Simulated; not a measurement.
# CuCl: the cell at several levels of theory

One table from this session's results is given with a row withheld; the runs are named, their logs left out.

Program: an electronic-structure code. PAW datasets, plane waves, zero pressure. (Calculated; spin-unpolarised; the phase may be known or hypothetical.)

## The cell

This is the cell as the run starts from it, not yet at rest; its lengths are not the crystal's.

It is cubic, Fm-3m (No. 225); conventional cell a = 4.765 Å, 13.52 Å³ an atom. Cu has 6 Cl at 2.38 Å; Cl has 6 Cu at 2.38 Å.

Coordinates:

```cif
data_structure
_symmetry_space_group_name_H-M 'Fm-3m'
_symmetry_Int_Tables_number 225
_cell_length_a 4.7649
_cell_length_b 4.7649
_cell_length_c 4.7649
_cell_angle_alpha 90.000
_cell_angle_beta 90.000
_cell_angle_gamma 90.000
_cell_volume 108.19
loop_
_atom_site_label
_atom_site_type_symbol
_atom_site_symmetry_multiplicity
_atom_site_Wyckoff_symbol
_atom_site_fract_x
_atom_site_fract_y
_atom_site_fract_z
_atom_site_occupancy
Cu1 Cu 4 a 0.00000 0.00000 0.00000 1
Cl1 Cl 4 b 0.50000 0.00000 0.00000 1
```

The first run:

File input.yaml:

```yaml
crystal:
  lattice:
    - [0.0, 2.382462, 2.382462]
    - [2.382462, 0.0, 2.382462]
    - [2.382462, 2.382462, 0.0]
  atoms:
    - { symbol: Cu, position: [0.0, 0.0, 0.0] }
    - { symbol: Cl, position: [0.5, 0.5, 0.5] }
kpoints:
  mp_grid: { grid: [8, 8, 8] }
hamiltonian:
  xc: pbe
scf:
  occupations: { method: fermi_dirac, width: 0.02 }
relax:
  f_tol: 0.005
  cell: {}
```

On the command line:

```console
dft run input.yaml --threads 2 --pin off --max-ram 2211MiB --backend cpu --events-out ev --progress --plain --runs-dir out
```

Steps of the session up to this table: Relaxing with PBE; Relaxation with r2SCAN; Relaxing with PBEsol; Relaxation with LDA; Relaxation with HSE06.

One table of the session follows, with a row left open; its other results are not shown here.

| level | a (Å) | volume (Å³/atom) |
| --- | --- | --- |
| PBE | 5.138 | 16.958 |
| r2SCAN | ? | ? |
| PBEsol | 5.002 | 15.647 |
| LDA | 4.927 | 14.951 |
| HSE06 | 5.152 | 17.093 |

Q: Estimate the row for r2SCAN from the others.

As computed: a (Å): 5.082; volume (Å³/atom): 16.402. In the column «a (Å)» it lies between PBEsol (5.002) and PBE (5.138).

**Reading.** From the start to the first minimum the volume moved by +25.4 %. LDA gives the smallest cell and HSE06 the largest; they differ by 14.3 % in volume, a mean of 4.6 % in length. LDA's volume lies 11.8 % below PBE's. The meshes differ: PBE 8×8×8, r2SCAN 8×8×8, PBEsol 8×8×8, LDA 8×8×8, HSE06 6×6×6.

Wall time of the runs with 2 atoms in the input: LDA relaxation, 8.3 s; PBEsol relaxation, 12 s; PBE relaxation, 15 s; r2SCAN relaxation, 21 s; HSE06 relaxation, 3.4 min. They ran on 2 threads (processor not recorded). Each time covers all that its run computed. The program was a development build.
